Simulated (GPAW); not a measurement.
# TiSe (P1) in GPAW: convergence with plane-wave cutoff (eV)

Aim: find how far plane-wave cutoff (eV) must go before the results for TiSe settle, at PBE. This setting moves, with any that are tied to it; all else stays.

Everything below comes from runs of GPAW 26.7.0. Logs are shortened: lines on timing, memory, paths and dates and some standing lists are left out, and cuts for length are marked. The log counts tension as positive stress, the text compression.

## Step 1: The cell of the first run

The typed cell holds 2 atoms: a = 3.204 Å, b = 3.204 Å, c = 3.204 Å, α = 90.00°, β = 90.00°, γ = 90.00°.

The cell was built by a generator and needn't be a form met in nature.

The cell isn't the ideal one: atoms moved at random, drawn with an rms of 0.05 Å.

## Step 2: With plane-wave cutoff (eV) 200

Input file run.py:

```python
from ase.dft.bandgap import bandgap
from ase.io import read, write
from ase.units import GPa
from gpaw import GPAW, PW

atoms = read('POSCAR')

calc = GPAW(mode=PW(200),
            xc='PBE',
            kpts={'size': (5, 5, 5), 'gamma': True},
            occupations={'name': 'fermi-dirac', 'width': 0.05},
            nbands=19,
            convergence={'density': 1e-05, 'energy': 1e-05},
            maxiter=100,
            txt='gpaw.txt')
atoms.calc = calc
energy = atoms.get_potential_energy()
forces = atoms.get_forces()
stress = atoms.get_stress()
calc.write('gs.gpw')
write('result.traj', atoms)
print(f'Energy: {energy:.6f} eV')
print('Forces (eV/A):')
print(forces.round(4))
print('Stress (GPa):', (stress / GPa).round(3))
print('Fermi level:', round(calc.get_fermi_level(), 4), 'eV')
print(f'Gap: {bandgap(calc)[0]:.4f} eV, direct: {bandgap(calc, direct=True)[0]:.4f} eV')
```

Input file POSCAR:

```
TiSe
1.0
    3.2035900000      0.0000000000      0.0000000000
    0.0000000000      3.2035900000      0.0000000000
    0.0000000000      0.0000000000      3.2035900000
Ti Se
1 1
Direct
   -0.0003860000      0.0037140000      0.0030810000
    0.5205570000      0.5218590000      0.4812210000
```

Potentials or basis: GPAW PAW data sets (gpaw-data 1.2.1), pw.

On the command line:

```sh
$ OMP_NUM_THREADS=1 python run.py
```

gpaw.txt:

```text
__  _  _
 | _ |_)|_||  |
 |__||  | ||/\| - 26.7.0

Input parameters:
  mode=PW(ecut=200.0),
  convergence={'density': 1e-05, 'energy': 1e-05},
  kpts=MonkhorstPack(size=(5, 5, 5), gamma=True),
  maxiter=100,
  nbands=19,
  occupations=Occupations(name='fermi-dirac', width=0.05),
  xc=XC(name='PBE')

Diagonalizing LCAO Hamiltonian
Converting LCAO to pw mode
   .-------.
  /|       |
 * |       |
 | |  Se   |
 | .-------.
 |/       /
 *-------Ti

Atoms  # Å, Bohr magnetons
|   | symbol |         x |        y |        z |    initial magnetic moments |
|---|--------|-----------|----------|----------|-----------------------------|
| 0 |     Ti | -0.001237 | 0.011898 | 0.009870 | ( 0.0000,  0.0000,  0.0000) |
| 1 |     Se |  1.667651 | 1.671822 | 1.541635 | ( 0.0000,  0.0000,  0.0000) |

Unit cell  # Å
| periodic |        x |        y |        z |  lengths |    angles |
|----------|----------|----------|----------|----------|-----------|
|      yes | 3.203590 | 0.000000 | 0.000000 | 3.203590 | 90.000000 |
|      yes | 0.000000 | 3.203590 | 0.000000 | 3.203590 | 90.000000 |
|      yes | 0.000000 | 0.000000 | 3.203590 | 3.203590 | 90.000000 |

Number of symmetries: 1
Symmetry operations  # r_c * U_cc + t_c -> r_c
|   | kind |            matrix            |
|---|------|------------------------------|
| 0 |  E   |  1, 0, 0,  0, 1, 0,  0, 0, 1 |

BZ-sampling:
  Number of BZ points: 125
  Number of IBZ points: 63

  Monkhorst-Pack size: [5, 5, 5]
  Monkhorst-Pack shift: [0, 0, 0]

K-points  # in reciprocal-cell coordinates
|     |                                coordinates |     weight |
|-----|--------------------------------------------|------------|
|   0 | (  0.00000000,   0.00000000,   0.00000000) | 0.00800000 |
|   1 | (  0.00000000,   0.00000000,   0.20000000) | 0.01600000 |
|   2 | (  0.00000000,   0.00000000,   0.40000000) | 0.01600000 |
|   3 | (  0.00000000,   0.20000000,  -0.40000000) | 0.01600000 |
|   4 | (  0.00000000,   0.20000000,  -0.20000000) | 0.01600000 |
|   5 | (  0.00000000,   0.20000000,   0.00000000) | 0.01600000 |
|   6 | (  0.00000000,   0.20000000,   0.20000000) | 0.01600000 |
|   7 | (  0.00000000,   0.20000000,   0.40000000) | 0.01600000 |
|   8 | (  0.00000000,   0.40000000,  -0.40000000) | 0.01600000 |
|   9 | (  0.00000000,   0.40000000,  -0.20000000) | 0.01600000 |
| ... |                                            |            |
|  62 | (  0.40000000,   0.40000000,   0.40000000) | 0.01600000 |

Plane wave coefficients: 219
Cutoff: 200.0 eV

Spin-components: 1 (collinear spins)
Bands:           19
Projectors:      11
Spin-degeneracy: 2
Datatype:        complex128

Parallelization:
  kpt:    1
  domain: 1
  band:   1

Density:
  Valence electrons: 18.0
  Components: 1
  Grid points: [12 12 12]
  Charge: 0.0  # |e|

Potential:
  Grid points: [12 12 12]

species:
  Ti:
    name:    Titanium
    Z:       22.0
    valence: 12
    core:    10
    charge:  0.0  # [|e|]
    compensation charges:
      type: gauss
      rc: 0.38  # [Å]
      lmax: 2
    cutoffs:
      filter: 2.23  # [Å]
      core: 1.02  # [Å]
    projectors
    | kind |    occ | energy [eV] | rcut [Å] |
    |------|--------|-------------|----------|
    |   3s |  2.000 |     -62.623 |    1.270 |
    |   4s |  2.000 |      -4.466 |    1.270 |
    |   3p |  6.000 |     -38.862 |    1.058 |
    |   4p |  0.000 |      -1.466 |    1.058 |
    |   3d |  2.000 |      -4.258 |    1.058 |
    |    d |        |      22.953 |    1.058 |

    Using partial waves for Ti as LCAO basis

  Se:
    name:    Selenium
    Z:       34.0
    valence: 6
    core:    28
    charge:  0.0  # [|e|]
    compensation charges:
      type: gauss
      rc: 0.27  # [Å]
      lmax: 2
    cutoffs:
      filter: 1.77  # [Å]
      core: 2.67  # [Å]
    projectors
    | kind |    occ | energy [eV] | rcut [Å] |
    |------|--------|-------------|----------|
    |   4s |  2.000 |     -17.277 |    0.847 |
    |   4p |  4.000 |      -6.512 |    1.005 |
    |    s |        |       9.935 |    0.847 |
    |    p |        |      20.699 |    1.005 |
    |    d |        |       0.000 |    0.847 |

    Using partial waves for Se as LCAO basis

Reference energy: -89327.546412  # eV

eigensolver:
  PPCG
  Converge bands: occupied
  niter=2

density mixing:
  MSR1-Mixer
  Pratt-step length: 0.05
  Maximum mixing coefficient: 0.75
  Old densities: 10
  SVD Regularization: 0.005
  Good broyden scale: 1.0
  Trust region scale: 1.0
  Backstep threshold: 4.0
  History deletion threshold: 6.0
  Fourier metric: weight=20.0, sigma=0.015

occupation numbers:
  Fermi-Dirac:
    width: 0.0500  # eV

poisson solver:
  ecut: 1600.0  # eV

xc functional:
  name: PBE with 2 nearest neighbor stencil

convergence criteria:
- Maximum integral of absolute [dens]ity change: 1e-05 electrons / valence electron
- Maximum [total energy] change in last 3 cyles: 1e-05 eV / valence electron
- Maximum integral of absolute [eigenst]ate change: 4e-08 eV^2 / valence electron
maximum number of iterations: 100

SCF iterations
|iter     | |      energy | eigst |  dens |
|---------|-|-------------|-------|-------|
|iter:   1| |  -11.027915 | -0.90 |       |
|iter:   2| |  -11.005957 | -3.51 | -1.39 |
|iter:   3| |  -10.954162 | -2.65 | -1.42 |
|iter:   4| |  -10.958432 | -3.87 | -1.83 |
|iter:   5| |  -10.959323 | -4.34 | -2.25 |
|iter:   6| |  -10.959281 | -5.13 | -2.74 |
|iter:   7| |  -10.959279c| -7.52c| -3.68 |
|iter:   8| |  -10.959279c| -7.51c| -4.13 |
|iter:   9| |  -10.959279c| -8.63c| -5.21c|

Converged in 9 steps
Energy contributions relative to reference atoms: (reference = -89327.546412)

Energy contributions:
  Kinetic:           3.042489
  Coulomb:          -2.712078
  Zero:              1.294129
  External:          0.000000
  Xc:              -12.578300
  Entropy:          -0.011039
  Spinorbit:         0.000000
  ----------------------------
  Free energy:     -10.964799
  Extrapolated:    -10.959279

dipole moment: (10.290819, -10.042419, -10.170007)  # |e|*Ang

Fermi level: 10.753
Eigenvalues  # (at kpt = [0.000, 0.000, 0.000])
| band index |      eig [eV] | occ [0-2] |
|------------|---------------|-----------|
|          0 |       -46.782 |     2.000 |
|        ... |               |           |
|          2 |       -22.969 |     2.000 |
|          3 |       -22.962 |     2.000 |
|          4 |        -5.109 |     2.000 |
|          5 |         8.701 |     2.000 |
|          6 |         8.734 |     2.000 |
|          7 |         9.070 |     2.000 |
[... 9 lines left out ...]
|         17 |        27.484 |     0.000 |
|         18 |        27.551 |     0.000 |

No gap
No difference between direct/indirect transitions

Forces  # eV/Ang
|        x |        y |        z |
|----------|----------|----------|
|  0.13208 |  0.11508 | -0.13767 |  # Ti   0
| -0.13186 | -0.11532 |  0.13717 |  # Se   1

Stress tensor  # eV/Ang^3
|         x |         y |        z |
|-----------|-----------|----------|
|  0.094628 | -0.003493 | 0.004189 |
| -0.003493 |  0.094817 | 0.003642 |
|  0.004189 |  0.003642 | 0.094562 |

# Writing to gs.gpw (mode='')
```

Run time: 5.8 s. Hardware: 1 thread of Arm Neoverse V2, shared host; peak memory 0.12 GiB.

What came out:

```yaml
Free_energy: -10.9648 eV
Pressure: -15.2 GPa
Largest_force: 0.223 eV/Å
Band_gap_on_the_k_mesh: none (metal or under the smearing width)
```

## Step 3: With plane-wave cutoff (eV) 250

Edit run.py of step 2 so:

```diff
@@ -7,3 +7,3 @@
 
-calc = GPAW(mode=PW(200),
+calc = GPAW(mode=PW(250),
             xc='PBE',
```

POSCAR is that of step 2.

Potentials or basis: GPAW PAW data sets (gpaw-data 1.2.1), pw.

On the command line:

```sh
$ OMP_NUM_THREADS=1 python run.py
```

It took 6.5 s on 1 thread of Arm Neoverse V2, shared host; peak memory 0.12 GiB.

Results:

```
Free energy            : -11.4192 eV
Pressure               : -1.3 GPa
Largest force          : 0.272 eV/Å
Band gap on the k mesh : none (metal or under the smearing width)
```

## Step 4: With plane-wave cutoff (eV) 300

Edit run.py of step 3 so:

```diff
@@ -7,3 +7,3 @@
 
-calc = GPAW(mode=PW(250),
+calc = GPAW(mode=PW(300),
             xc='PBE',
```

POSCAR is that of step 3.

On the command line:

```sh
$ OMP_NUM_THREADS=1 python run.py
```

Run time: 7.9 s. Hardware: 1 thread of Arm Neoverse V2, shared host; peak memory 0.13 GiB.

What came out:

| Quantity | Value |
| --- | --- |
| Free energy | -11.5534 eV |
| Pressure | -2.2 GPa |
| Largest force | 0.282 eV/Å |
| Band gap on the k mesh | none (metal or under the smearing width) |

## Step 5: With plane-wave cutoff (eV) 350

Edit run.py of step 4 so:

```diff
@@ -7,3 +7,3 @@
 
-calc = GPAW(mode=PW(300),
+calc = GPAW(mode=PW(350),
             xc='PBE',
```

POSCAR is that of step 4.

On the command line:

```sh
$ OMP_NUM_THREADS=1 python run.py
```

It took 8.5 s on 1 thread of Arm Neoverse V2, shared host; peak memory 0.13 GiB.

What came out:

```
Free energy            : -11.7035 eV
Pressure               : -2.0 GPa
Largest force          : 0.273 eV/Å
Band gap on the k mesh : none (metal or under the smearing width)
```

## Step 6: With plane-wave cutoff (eV) 400

Edit run.py of step 5 so:

```diff
@@ -7,3 +7,3 @@
 
-calc = GPAW(mode=PW(350),
+calc = GPAW(mode=PW(400),
             xc='PBE',
```

POSCAR is that of step 5.

Potentials or basis: GPAW PAW data sets (gpaw-data 1.2.1), pw.

On the command line:

```sh
$ OMP_NUM_THREADS=1 python run.py
```

Wall time 9.5 s (1 thread of Arm Neoverse V2, shared host); peak memory 0.13 GiB.

Results:

```
Free energy            : -11.7881 eV
Pressure               : -0.6 GPa
Largest force          : 0.272 eV/Å
Band gap on the k mesh : none (metal or under the smearing width)
```

## Step 7: With plane-wave cutoff (eV) 500

Edit run.py of step 6 so:

```diff
@@ -7,3 +7,3 @@
 
-calc = GPAW(mode=PW(400),
+calc = GPAW(mode=PW(500),
             xc='PBE',
```

POSCAR is that of step 6.

On the command line:

```sh
$ OMP_NUM_THREADS=1 python run.py
```

It took 16 s on 1 thread of Arm Neoverse V2, shared host; peak memory 0.15 GiB.

Results (log left out):

| Quantity | Value |
| --- | --- |
| Free energy | -11.8342 eV |
| Pressure | 0.4 GPa |
| Largest force | 0.270 eV/Å |
| Band gap on the k mesh | none (metal or under the smearing width) |

## Step 8: With plane-wave cutoff (eV) 600

Edit run.py of step 7 so:

```diff
@@ -7,3 +7,3 @@
 
-calc = GPAW(mode=PW(500),
+calc = GPAW(mode=PW(600),
             xc='PBE',
```

POSCAR is that of step 7.

On the command line:

```sh
$ OMP_NUM_THREADS=1 python run.py
```

Wall time 15 s (1 thread of Arm Neoverse V2, shared host); peak memory 0.16 GiB.

Results (log left out):

| Quantity | Value |
| --- | --- |
| Free energy | -11.8569 eV |
| Pressure | 0.2 GPa |
| Largest force | 0.270 eV/Å |
| Band gap on the k mesh | none (metal or under the smearing width) |

## Step 9: With plane-wave cutoff (eV) 800

Edit run.py of step 8 so:

```diff
@@ -7,3 +7,3 @@
 
-calc = GPAW(mode=PW(600),
+calc = GPAW(mode=PW(800),
             xc='PBE',
```

POSCAR is that of step 8.

Potentials or basis: GPAW PAW data sets (gpaw-data 1.2.1), pw.

On the command line:

```sh
$ OMP_NUM_THREADS=1 python run.py
```

Wall time 26 s (1 thread of Arm Neoverse V2, shared host); peak memory 0.18 GiB.

Results (log left out):

```yaml
Free_energy: -11.8935 eV
Pressure: 0.5 GPa
Largest_force: 0.270 eV/Å
Band_gap_on_the_k_mesh: none (metal or under the smearing width)
```

## Step 10: With plane-wave cutoff (eV) 1000

Edit run.py of step 9 so:

```diff
@@ -7,3 +7,3 @@
 
-calc = GPAW(mode=PW(800),
+calc = GPAW(mode=PW(1000),
             xc='PBE',
```

POSCAR is that of step 9.

On the command line:

```sh
$ OMP_NUM_THREADS=1 python run.py
```

Run time: 32 s. Hardware: 1 thread of Arm Neoverse V2, shared host; peak memory 0.21 GiB.

The run converged. Its results:

| Property | Result |
| --- | --- |
| Free energy | -11.9001 eV |
| Pressure | 0.7 GPa |
| Largest force | 0.270 eV/Å |
| Band gap on the k mesh | none (metal or under the smearing width) |

## Step 11: Summary

```
plane-wave cutoff (eV)  energy less the tightest run, at zero smearing (meV/atom)  pressure (GPa)  largest force (eV/Å)  SCF cycles  CPU time (s)  peak memory (GiB)
                   200                                                     467.63          -15.17                 0.223           9           5.8               0.12
                   250                                                     240.44           -1.27                 0.272           9           6.5               0.12
                   300                                                     173.33           -2.21                 0.282           9           7.9               0.13
                   350                                                      98.30           -1.98                 0.273           9           8.5               0.13
                   400                                                      55.96           -0.62                 0.272           9           9.5               0.13
                   500                                                      32.95            0.41                 0.270           9            16               0.15
                   600                                                      21.59            0.20                 0.270           9            15               0.16
                   800                                                       3.30            0.49                 0.270           9            26               0.18
                  1000                                                       0.00            0.67                 0.270           9            32               0.21
```

Against the tightest run, the largest force stays within 0.005 eV/Å from 350 on. Not settled before the last step: the energy (to 1 meV/atom), the pressure (to 0.1 GPa). The tightest run that finished is the yardstick and may itself not be fully converged.

Caveats: all runs use coarse meshes.
